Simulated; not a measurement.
A generator proposed this cell of ZrTa.

```
Zr Ta
1.0
     2.99168    0.00000    0.00000
    -1.49584    2.59087    0.00000
     0.00000    0.00000    4.29431
Zr Ta
1 1
Direct
  0.00000 0.00000 0.00000
  0.00000 0.00000 0.50000
```

The calculation used DFT PBE, scalar-relativistic, plane waves, PAW. Plane waves to 420 eV, a k mesh through Γ of 6×6×4 on the computed 2-atom cell and Gaussian smearing (0.10 eV); no spin polarisation.

The zero of energy is the elements' standard structures at the same level; no fitted shifts are applied.

Q: How far from equilibrium is it?

A: The pressure is 75.4 GPa (the mean over three directions, positive in compression), the largest force is 0.00 eV/Å (symmetry fixes the atoms), and the energy is +2.67 eV/atom against the elements. The shortest distance is 2.15 Å.

Q: How much does it gain on relaxing, and where does it end?

A: Relaxing gains about 2.1 eV/atom (the start's value is from the coarse mesh, so the gain is rough) in 22 ionic steps and ends at +0.58 eV/atom on the finer mesh. The symmetry stays P6/mmm (No. 191). The volume per atom grows by 28.6 %, from 16.6 to 21.4 Å³. The shortest distance goes from 2.15 Å (Zr–Ta) to 2.86 Å (Zr–Ta). The ratio c/a of the conventional cell changes by a factor of 1.36. Conventional cell: a = 2.939 Å, c = 5.722 Å. Zr is surrounded by 2 Ta at 2.86 Å and 6 Zr at 2.94 Å; around Ta lie 2 Zr at 2.86 Å and 6 Ta at 2.94 Å.

The last run used a 24×24×10 mesh (in the run's order of axes) for its 2-atom cell and Gaussian smearing of 0.10 eV. Spin–orbit coupling, which can matter for Ta, is left out. The relaxation can't lower the symmetry of the start. Symmetry constrained the relaxation, so the result can be a saddle point. Another cell of ZrTa relaxed alike, in P4/mmm, lies 0.38 eV/atom lower, so this cell isn't the stable form at this level.

Wall time of the runs with 2 atoms in the input, where recorded: PBE single point (2 runs), 0.98 to 4.8 s each; PBE cell relaxation (3 runs), 15 s to 1.9 min each. They ran on one thread of Arm Neoverse V2. Launch command: `dft run input.yaml --threads 1 --pin off --max-ram 2560MiB --backend cpu --events-out ev --progress --plain --runs-dir out`. Each time covers all that its run computed. The hosts were shared, so the times are rough. The program was a development build.
